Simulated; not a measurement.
# Is this MgNi3Te4 structure stable?

The structure comes from a generated guess, relaxed at this level; another structure or a mixture of phases may lie lower.

The calculation used DFT PBE, scalar-relativistic, plane waves, PAW. Plane waves to 420 eV, a 12×12×4 mesh through Γ for the 8-atom cell and 0.10 eV Gaussian smearing; no spin polarisation.

Space group P-3m1 (No. 164). a = 4.102 Å, b = 4.102 Å, c = 11.235 Å, α = 90.00°, β = 90.00°, γ = 120.00°
```csv
atom,site,symmetry,x,y,z
Mg,1a,-3m.,0.0000,0.0000,0.0000
Ni,1b,-3m.,0.0000,0.0000,0.5000
Ni,2c,3m.,0.0000,0.0000,0.2618
Te,2d,3m.,0.3333,0.6667,0.1563
Te,2d,3m.,0.3333,0.6667,0.6113
```

The zero of energy is the elements' standard structures at the same level; no fitted shifts are applied.

**Question.** These tests were run: energy against the elements; random kick, then relaxation without symmetry; phonons on a 2×2×1 q mesh. What do they show?

**Answer.**

```json
{"test": "energy against the elements", "result": "−0.26 eV/atom"}
{"test": "random kick, then relaxation without symmetry", "result": "returns"}
{"test": "phonons on a 2×2×1 q mesh", "result": "no imaginary mode on the mesh"}
```

It fails none of these tests. Other phases of the system weren't compared here, so this isn't yet thermodynamic stability.

These runs have no spin–orbit coupling, which can matter for Te. The reference form of Te is held partly by dispersion forces, which this level lacks. Trial moments died out on the coarse mesh, so the last step has no spin; another magnetic start might hold. The kick test ran on a coarse mesh. The run for the phonons used a 12×12×4 k mesh and Fermi–Dirac smearing of 0.15 eV.

Wall-clock times, where recorded: PBE single point (2 runs, 8 atoms), 2.9 to 14 s each; PBE cell relaxation (8 atoms), 35 s; PBE phonon run, 36 min. They ran on 4 threads of Arm Neoverse V2. Launch command: `dft run input.yaml --threads 4 --pin off --max-ram 8192MiB --backend cpu --events-out ev --progress --plain --runs-dir out`. The times give a sense of scale, and aren't a controlled comparison. The hosts were shared, and the program was a development build.
